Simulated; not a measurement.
input.yaml

```yaml
crystal:
  lattice:
    - [-1.5227806982, 1.5889950609, 1.1656653652]
    - [1.5889950609, -1.5227806982, 1.1656653652]
    - [2.6514983829, 2.6514983829, -1.0443936386]
  atoms:
    - { symbol: Ni, position: [0.0077243026, 0.9922756974, 0.0], spin: 0.762 }
    - { symbol: Ni, position: [0.7422756974, 0.2577243026, 0.5], spin: 0.762 }
hamiltonian:
  xc: r2scan
  pseudopotentials:
    kind: paw
    paw:
      Ni: "pseudopotentials/Ni.paw"
basis:
  ecutwfc: 500
  fft_grid_basis: typed
kpoints:
  mp_grid: { grid: [17, 17, 9], shift: [0, 0, 0] }
magnetization:
  spin_polarized: true
scf:
  occupations: { method: fermi_dirac, width: 0.05 }
  lower_state_search: "off"
output:
  stress: true
  write_density: true
  write_potential: true
  elf: true
  volumetric_format: npy
```

Terminal output

```
Engine: dft, x86_64-unknown-linux-gnu
Pseudopotentials: kind: paw
Pseudopotential: Ni, paw, valence charge 18, recommended cutoff 500 eV (meta_gga) 
Functional definition: r2SCAN
  parameter k0 = 0.174
  parameter k1 = 0.065
  parameter a1 = 4.9479
  exchange = r2scan_x(k0 = k0, k1 = k1, a1 = a1)
  correlation = r2scan_c
Crystal: 2 atoms, lattice volume = 19.451 Å³
Basis set: ecut = 500 eV, 505 PW (Γ), exchange–correlation on 80×80×120 points (64 copies of the dense FFT grid, shifted against one another)
Bands: 23, of which v1, the nominal top of the filled ones, is band 18 counted from 1 (17 counted from 0)
Symmetry: 4 space group operations
Space group: C2/c (ITA 15), of the structure as read, at distance tolerance 2.7e-5 Å
Magnetic group: BNS 15.85 (UNI 92), of the structure as read, at distance tolerance 2.7e-5 Å
k-points: 693 of 2601
Non-local potential: Ni, projectors of the file, l = 0: 3, l = 1: 2, l = 2: 3, l = 3: 1
PAW form: soft (Blöchl's): semilocal exchange-correlation on the pseudo side does not see the compensation charge
PAW frozen core: Ni, regenerated for the run's functional (the file was generated under x = pbe(κ = 0.804, μ = 0.2195149727645171), c = pbe(β = 0.06672455060314922))
PAW one-centre angular grid: Ni, 590 points (default); XC on 160 Gauss nodes
Initial density: superposition of atomic densities (chi_scale 0.1, normalization cell)
Starting moments: Σ|m| = 1.524 μB on 2 of 2 sites
Initial wavefunctions: pseudopotential atomic-orbital guess
Functional: x = r2scan, c = r2scan; τ floored in thin density (d = 2e-4 eV/Å³)
iter 1 solved again at ethr=3.08e-4 eV; its pass at ethr=3.10e-3 eV (dr2=1.11e-1 eV) is discarded
SCF iter   1: F=-11690.105231 eV  HF=-11689.861332 eV  |F-HF|=2.44e-1  |Δ(HF+E_count)|=         —  Δρ=2.49e-2 (↑2.49e-2 ↓1.99e-2)  dr2=1.11e-1  dr2_τ=1.89e-2  dr2_m=2.43e-2  M=1.289 μB ∫|m|=1.352 μB  β_m=0.30  ethr=3.08e-4  ⟨swp⟩=1.2  Hψ=178890  notcnv=0
SCF iter   2: F=-11690.132496 eV  HF=-11690.082857 eV  |F-HF|=4.96e-2  |Δ(HF+E_count)|=   2.22e-1  Δρ=2.03e-2 (↑2.03e-2 ↓1.48e-2)  dr2=7.82e-2  dr2_τ=6.04e-4  dr2_m=1.52e-2  M=1.278 μB ∫|m|=1.370 μB  β_m=0.30  ethr=3.07e-4  ⟨swp⟩=3.3  Hψ=66699  notcnv=0  κ⁻¹=1.0e0(r=1)
SCF iter   3: F=-11690.095911 eV  HF=-11690.138223 eV  |F-HF|=4.23e-2  |Δ(HF+E_count)|=   5.54e-2  Δρ=2.06e-2 (↑1.01e-2 ↓2.06e-2)  dr2=5.96e-2  dr2_τ=5.01e-4  dr2_m=1.14e-2  M=1.287 μB ∫|m|=1.404 μB  β_m=0.30  ethr=2.17e-4  ⟨swp⟩=3.5  Hψ=78599  notcnv=0  κ⁻¹=3.8e-3(r=2)
SCF iter   4: F=-11690.159936 eV  HF=-11690.148675 eV  |F-HF|=1.13e-2  |Δ(HF+E_count)|=   1.05e-2  Δρ=8.36e-3 (↑8.36e-3 ↓6.26e-3)  dr2=3.75e-3  dr2_τ=1.67e-4  dr2_m=8.22e-3  M=1.279 μB ∫|m|=1.420 μB  β_m=1.00  ethr=1.66e-4  ⟨swp⟩=3.8  Hψ=77346  notcnv=0  defer=14  κ⁻¹=4.9e-4(r=3)
SCF iter   5: F=-11690.163389 eV  HF=-11690.153110 eV  |F-HF|=1.03e-2  |Δ(HF+E_count)|=   4.44e-3  Δρ=4.65e-3 (↑4.65e-3 ↓2.22e-3)  dr2=6.99e-4  dr2_τ=1.41e-5  dr2_m=2.05e-3  M=1.273 μB ∫|m|=1.472 μB  β_m=1.00  ethr=1.04e-5  ⟨swp⟩=2.0  Hψ=74027  notcnv=0  defer=194  κ⁻¹=2.3e-5(r=4)
SCF iter   6: F=-11690.166384 eV  HF=-11690.154909 eV  |F-HF|=1.15e-2  |Δ(HF+E_count)|=   1.80e-3  Δρ=2.74e-3 (↑9.07e-4 ↓2.74e-3)  dr2=3.50e-4  dr2_τ=4.51e-6  dr2_m=5.78e-4  M=1.279 μB ∫|m|=1.498 μB  β_m=1.00  ethr=1.94e-6  ⟨swp⟩=2.0  Hψ=66694  notcnv=0  defer=268  κ⁻¹=1.1e-5(r=5)
SCF iter   7: F=-11690.166897 eV  HF=-11690.157982 eV  |F-HF|=8.92e-3  |Δ(HF+E_count)|=   3.07e-3  Δρ=1.87e-3 (↑2.93e-4 ↓1.87e-3)  dr2=3.36e-4  dr2_τ=1.31e-6  dr2_m=1.51e-4  M=1.283 μB ∫|m|=1.510 μB  β_m=1.00  ethr=9.73e-7  ⟨swp⟩=2.1  Hψ=47830  notcnv=0  defer=268  κ⁻¹=2.4e-7(r=6)
SCF iter   8: F=-11690.167241 eV  HF=-11690.161780 eV  |F-HF|=5.46e-3  |Δ(HF+E_count)|=   3.80e-3  Δρ=1.98e-3 (↑6.86e-4 ↓1.98e-3)  dr2=5.29e-4  dr2_τ=2.09e-6  dr2_m=1.07e-4  M=1.289 μB ∫|m|=1.521 μB  β_m=1.20  ethr=9.32e-7  ⟨swp⟩=2.0  Hψ=62055  notcnv=0  defer=268
Mixer restart at iter 8: flushing history
spin-set hold released at iteration 8 (site moments contracting): the magnetisation degrees of freedom join the quasi-Newton model from the next iteration; the mixer history was flushed
SCF iter   9: F=-11690.167550 eV  HF=-11690.163637 eV  |F-HF|=3.91e-3  |Δ(HF+E_count)|=   1.86e-3  Δρ=9.02e-4 (↑5.16e-4 ↓9.02e-4)  dr2=6.92e-5  dr2_τ=1.78e-6  dr2_m=2.53e-5  M=1.291 μB ∫|m|=1.528 μB  β_m=1.20  ethr=9.32e-7  ⟨swp⟩=2.2  Hψ=50567  notcnv=0  defer=268  κ⁻¹=1.0e0(r=1)
SCF iter  10: F=-11690.167790 eV  HF=-11690.165905 eV  |F-HF|=1.89e-3  |Δ(HF+E_count)|=   2.27e-3  Δρ=9.54e-4 (↑3.63e-4 ↓9.54e-4)  dr2=9.65e-5  dr2_τ=4.31e-7  dr2_m=3.14e-5  M=1.296 μB ∫|m|=1.537 μB  β_m=1.20  ethr=1.92e-7  ⟨swp⟩=2.0  Hψ=55604  notcnv=0  defer=268  κ⁻¹=2.7e-2(r=2)
SCF iter  11: F=-11690.168012 eV  HF=-11690.167684 eV  |F-HF|=3.28e-4  |Δ(HF+E_count)|=   1.78e-3  Δρ=3.17e-4 (↑2.19e-4 ↓3.17e-4)  dr2=6.71e-6  dr2_τ=1.07e-7  dr2_m=3.81e-6  M=1.303 μB ∫|m|=1.550 μB  β_m=1.20  ethr=1.92e-7  ⟨swp⟩=2.0  Hψ=56874  notcnv=0  defer=268  κ⁻¹=3.4e-3(r=3)
Error: SIGTERM received: cancelled by the caller after 11 completed SCF iterations
```

The calculation hadn't finished when its time ran out.

Timing: the r2SCAN equation of state behind this (2 atoms in its input) was stopped at its time limit after 1.8 min of wall time on one thread of Intel Xeon Platinum 8259CL (Skylake/Cascade Lake). Command: `dft run input.yaml --threads 1 --pin off --max-ram 3584MiB --backend cpu --events-out ev --progress --plain --runs-dir out`. The host was shared, and the program was a development build.
